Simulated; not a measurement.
Zn3CdSe4: a bulk modulus from differences

The cell was found from a proposed guess, not taken from experiment.

Computed with DFT PBE, scalar-relativistic, plane waves, PAW. Cutoff 420 eV, Γ-centred 8×8×8 mesh (8-atom cell), Gaussian smearing of 0.02 eV, no spin polarisation.

```cif
data_structure
_symmetry_space_group_name_H-M 'I-42m'
_symmetry_Int_Tables_number 121
_cell_length_a 5.8508
_cell_length_b 5.8508
_cell_length_c 11.6667
_cell_angle_alpha 90.000
_cell_angle_beta 90.000
_cell_angle_gamma 90.000
_cell_volume 399.38
loop_
_atom_site_label
_atom_site_type_symbol
_atom_site_symmetry_multiplicity
_atom_site_Wyckoff_symbol
_atom_site_fract_x
_atom_site_fract_y
_atom_site_fract_z
_atom_site_occupancy
Zn1 Zn 4 d 0.50000 0.00000 0.25000 1
Zn2 Zn 2 b 0.50000 0.50000 0.00000 1
Cd1 Cd 2 a 0.00000 0.00000 0.00000 1
Se1 Se 8 i 0.73672 0.26328 0.13066 1
```

The cell was set to several volumes, with shape and atoms relaxed at each where symmetry leaves them free. Pressure is positive in compression, and energies count from the lowest row.

| row | V (Å³/atom) | P (GPa) | ΔE (meV/atom) | gap on mesh (eV) |
| --- | --- | --- | --- | --- |
| 1 | 21.966 | 9.16 | 76.3 | 1.37 |
| 2 | 22.715 | ? | ? | ? |
| 3 | 23.464 | 3.83 | 17.0 | 1.13 |
| 4 | 24.212 | 1.76 | 4.1 | 1.03 |
| 5 | 24.961 | 0.03 | 0.0 | 0.93 |
| 6 | 25.710 | -1.45 | 3.4 | 0.83 |
| 7 | 26.459 | -2.70 | 13.2 | 0.74 |
| 8 | 27.457 | -4.07 | 34.4 | 0.62 |

Problem. Find B = −V·ΔP/ΔV from rows 4 and 6 and from rows 1 and 3, and from the two its slope B′ and its value B0 at zero pressure.

Solution. Rows 4 and 6 give −(24.212 + 25.710)/2 × (-1.45 − (1.76))/(25.710 − 24.212) = 53.5 GPa at a mean pressure of 0.16 GPa. Rows 1 and 3 give −(21.966 + 23.464)/2 × (3.83 − (9.16))/(23.464 − 21.966) = 80.8 GPa at a mean pressure of 6.50 GPa. So B′ = (80.8 − 53.5)/(6.50 − (0.16)) = 4.31 and B0 = 53.5 − 4.31 × (0.16) = 52.8 GPa. A third-order Birch–Murnaghan fit to all the energies gives B0 = 53.2 GPa and B′ = 4.6.

Problem. Estimate the pressure and energy of row 2.

Solution. From row 5, V0 = 24.961 × (1 + (0.03)/52.8) = 24.975 Å³/atom. Murnaghan's form P = (B0/B′)·[(V0/V)^B′ − 1] gives (52.8/4.31) × [(24.975/22.715)^4.31 − 1] = 6.19 GPa; the computed pressure is 6.27 GPa, so the estimate is off by -0.08 GPa. The work of compression from row 3, with the mean of the two pressures, gives ΔE = 17.0 + (6.19 + 3.83)/2 × (23.464 − 22.715)/160.2 × 1000 = 40.4 meV/atom (1 eV/Å³ = 160.2 GPa); the computed value is 40.4 meV/atom.

Problem. Fit the gap against pressure through the other rows and estimate it at the computed pressure of row 2.

Solution. Over the 7 rows the mean pressure is 0.9371 GPa and the mean gap is 0.950 eV. The sums of products of deviations are S_xx = 121.5 and S_xy = 6.761, so the slope is 6.761/121.5 = 0.05565 (r = 0.99, rms misfit 0.03 eV). At 6.27 GPa the line gives 0.950 + (0.05565) × (6.27 − 0.9371) = 1.25 eV. The computed value is 1.25 eV, so the line is off by 0.00 eV, no more than the largest miss among the fitted rows (0.05 eV).

Kohn–Sham gaps at this level usually fall short of measured ones. All volumes keep the k mesh of the relaxed cell. A later test with randomly moved atoms came back to the same energy, though modes that don't fit the test's cell weren't probed.

Wall-clock times with 8 atoms in the input, where recorded: PBE cell relaxation (2 runs), 23 s to 2.5 min each; PBE fixed-volume relaxation (7 runs), 82 s to 2.7 min each. They ran on one thread of Intel Xeon 6975P-C (Granite Rapids). Launch command: `dft run input.yaml --threads 1 --pin off --max-ram 2560MiB --backend cpu --events-out ev --progress --plain --runs-dir out`. Each time covers all that its run computed. The hosts were shared, and the program was a development build.
